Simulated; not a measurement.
input.yaml

```yaml
crystal:
  lattice:
    - [-3.4950126564, 3.49893989, 1.3715102949]
    - [3.49893989, -3.4950126564, 1.3715102949]
    - [1.9124229824, 1.9124229824, -1.3643175594]
  atoms:
    - { symbol: Nb, position: [0.0001219694, 0.9998780306, 1.0] }
    - { symbol: Nb, position: [0.7498780306, 0.2501219694, 0.5] }
hamiltonian:
  xc: r2scan
  pseudopotentials:
    kind: paw
    paw:
      Nb: "pseudopotentials/Nb.paw"
basis:
  ecutwfc: 500
  fft_grid_basis: typed
kpoints:
  mp_grid: { grid: [22, 22, 19], shift: [0, 0, 0] }
magnetization:
  spin_polarized: false
scf:
  occupations: { method: fermi_dirac, width: 0.1 }
```

Terminal output

```
Engine: dft, x86_64-unknown-linux-gnu
Pseudopotentials: kind: paw
Pseudopotential: Nb, paw, valence charge 13, recommended cutoff 500 eV (meta_gga) 
Functional definition: r2SCAN
  parameter k0 = 0.174
  parameter k1 = 0.065
  parameter a1 = 4.9479
  exchange = r2scan_x(k0 = k0, k1 = k1, a1 = a1)
  correlation = r2scan_c
Crystal: 2 atoms, lattice volume = 36.726 Å³
Basis set: ecut = 500 eV, 935 PW (Γ), exchange–correlation on 160×160×96 points (64 copies of the dense FFT grid, shifted against one another)
Bands: 17, of which v1, the nominal top of the filled ones, is band 13 counted from 1 (12 counted from 0)
Symmetry: 4 space group operations
Space group: C2/c (ITA 15), of the structure as read, at distance tolerance 3.3e-5 Å
k-points: 2410 of 9196
Non-local potential: Nb, projectors of the file, l = 0: 3, l = 1: 2, l = 2: 2, l = 3: 1
PAW form: soft (Blöchl's): semilocal exchange-correlation on the pseudo side does not see the compensation charge
PAW frozen core: Nb, regenerated for the run's functional (the file was generated under x = pbe(κ = 0.804, μ = 0.2195149727645171), c = pbe(β = 0.06672455060314922))
PAW one-centre angular grid: Nb, 590 points (default); XC on 160 Gauss nodes
Initial density: superposition of atomic densities (neutral atoms: chi_scale 0, normalization atom), corrected by the library's trained network
Initial wavefunctions: pseudopotential atomic-orbital guess
Functional: x = r2scan, c = r2scan; τ floored in thin density (d = 2e-4 eV/Å³)
SCF iter   1: F=—  HF=-9127.007296 eV  |F-HF|=—  |Δ(HF+E_count)|=         —  Δρ=9.85e-3  dr2=2.18e-2  dr2_τ=2.33e-2  ethr=1.77e-3  ⟨swp⟩=5.1  Hψ=191134  notcnv=0
SCF iter   2: F=—  HF=-9127.010471 eV  |F-HF|=—  |Δ(HF+E_count)|=   3.17e-3  Δρ=5.60e-3  dr2=6.46e-3  dr2_τ=4.04e-4  ethr=8.37e-5  ⟨swp⟩=2.1  Hψ=82045  notcnv=0
SCF iter   3: F=—  HF=-9127.010749 eV  |F-HF|=—  |Δ(HF+E_count)|=   2.79e-4  Δρ=4.60e-4  dr2=4.41e-5  dr2_τ=3.61e-6  ethr=2.49e-5  ⟨swp⟩=2.0  Hψ=66745  notcnv=0
SCF iter   4: F=—  HF=-9127.010791 eV  |F-HF|=—  |Δ(HF+E_count)|=   4.13e-5  Δρ=1.44e-4  dr2=1.43e-5  dr2_τ=7.60e-7  ethr=1.70e-7  ⟨swp⟩=2.2  Hψ=70630  notcnv=0
SCF iter   5: F=—  HF=-9127.010790 eV  |F-HF|=—  |Δ(HF+E_count)|=   4.23e-7  Δρ=8.29e-5  dr2=1.08e-5  dr2_τ=1.96e-7  ethr=5.50e-8  ⟨swp⟩=2.2  Hψ=63786  notcnv=0
SCF iter   6: F=—  HF=-9127.010788 eV  |F-HF|=—  |Δ(HF+E_count)|=   2.32e-6  Δρ=2.72e-5  dr2=3.63e-7  dr2_τ=1.44e-8  ethr=4.15e-8  ⟨swp⟩=2.0  Hψ=53180  notcnv=0
SCF iter   7: F=-9127.010788 eV  HF=-9127.010788 eV  |F-HF|=2.72e-9  |Δ(HF+E_count)|=   5.59e-8  Δρ=6.44e-6  dr2=1.46e-8  dr2_τ=1.19e-9  ethr=3.85e-10  ⟨swp⟩=2.9  Hψ=88779  notcnv=0
SCF 1 converged in 7 iterations: F = -9127.010788 eV  dr2 = 1.46e-8
SCF converged after 7 iterations
Free energy (F): -9127.010788 eV
Harris-Foulkes:  -9127.010788 eV  (|F-HF|=2.72e-9)
Internal energy: -9126.941437 eV  (E = F + TS)
E sigma→0 (E₀):  -9126.976113 eV
Entropy (-TS):   -0.069351 eV (-34.675 meV/atom)
Fermi energy:    17.551707 eV
--- Per-component energies (eV) ---
  E_band       = -167.244861
  E_kinetic    = 787.845291
  E_local      = -1413.608157  (includes V_loc(G=0)·N_el)
  E_nonlocal   = 239.083359
  E_hartree    = 439.692051
  E_xc         = -339.141154
  E_vxc        = -473.174599  (∫ρ·V_xc dr)
  E_paw        = -6180.516050  (= ΣΔE_a)
  E_vpaw       = -216.557870  (= ΣTr[D̂ρ^β])
  E_aug_tail   = 0.000009  (compensation charges beyond the density's cutoff)
  E_vtau       = 29.781633  (kinetic-family band-sum trace: ∫τ·v_τ [+ j·A + Jᵃ·Aᵃ] dr)
  E_ewald      = -2659.911925
  E_core_change = -0.384861  (= ΣΔE_core)
  E_smearing   = -0.069351  (= −TS)
  E_closure    = 0.000000  (closes the sum)
  Σ components = -9127.010788   (vs F -9127.010788, Δ=0.00e0)
```

Launched by

```sh
dft run input.yaml --threads 1 --pin off --max-ram 3584MiB --backend cpu --events-out ev --progress --plain --runs-dir out
```

On 1 thread of Intel(R) Xeon(R) Platinum 8259CL CPU @ 2.50GHz (Skylake/Cascade Lake) (shared host) this took about 180 s of wall time and 180 s of CPU time.
